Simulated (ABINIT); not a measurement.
**BAs in ABINIT: convergence with k mesh**

The system is BAs.

```
CELL_PARAMETERS angstrom
2.93437 0.00000 0.00000
0.00000 2.93437 0.00000
0.00000 0.00000 2.93437
ATOMIC_POSITIONS crystal
B 0.50000 0.50000 0.50000
As 0.00000 0.00000 0.00000
```

The cell was built by a generator and needn't be a form met in nature.

```yaml
Program: ABINIT 10.8.3 (patched build)
Task: single point
Functional: PBE
Potentials_or_basis: JTH PAW LDA v2.0
Cutoff: 408 eV
k_mesh: 2 × 2 × 2
Occupations: gaussian, width 0.1 eV
Spin: no spin polarisation
```

These are the settings of the first run; the series varies k mesh, with any setting tied to it.

Hardware: 1 thread of Arm Neoverse V2 (shared host).

```tsv
k mesh	energy less the tightest run, at zero smearing (meV/atom)	pressure (GPa)	SCF cycles	CPU time (s)	peak memory (GiB)
2 × 2 × 2	-285.44	-5.97	12	3.2	0.07
3 × 3 × 3	102.63	9.09	11	3.2	0.08
4 × 4 × 4	-68.01	-3.49	11	3.8	0.08
5 × 5 × 5	18.58	-3.26	11	4	0.08
7 × 7 × 7	-21.09	-0.97	10	4.8	0.08
8 × 8 × 8	29.27	-0.54	10	6.4	0.08
9 × 9 × 9	1.66	0.17	11	7	0.08
11 × 11 × 11	10.26	0.09	10	8.9	0.09
14 × 14 × 14	0.00	0.44	11	17	0.1
```

Not settled before the last step: the energy (to 1 meV/atom), the pressure (to 0.1 GPa). Meshes of other sizes hit other points, so gaps and Fermi surfaces needn't settle smoothly. The tightest run that finished is the yardstick and may itself not be fully converged.

Caveat, for the tightest run too: the PAW data sets were made with another functional, which shifts forces and pressure a little.
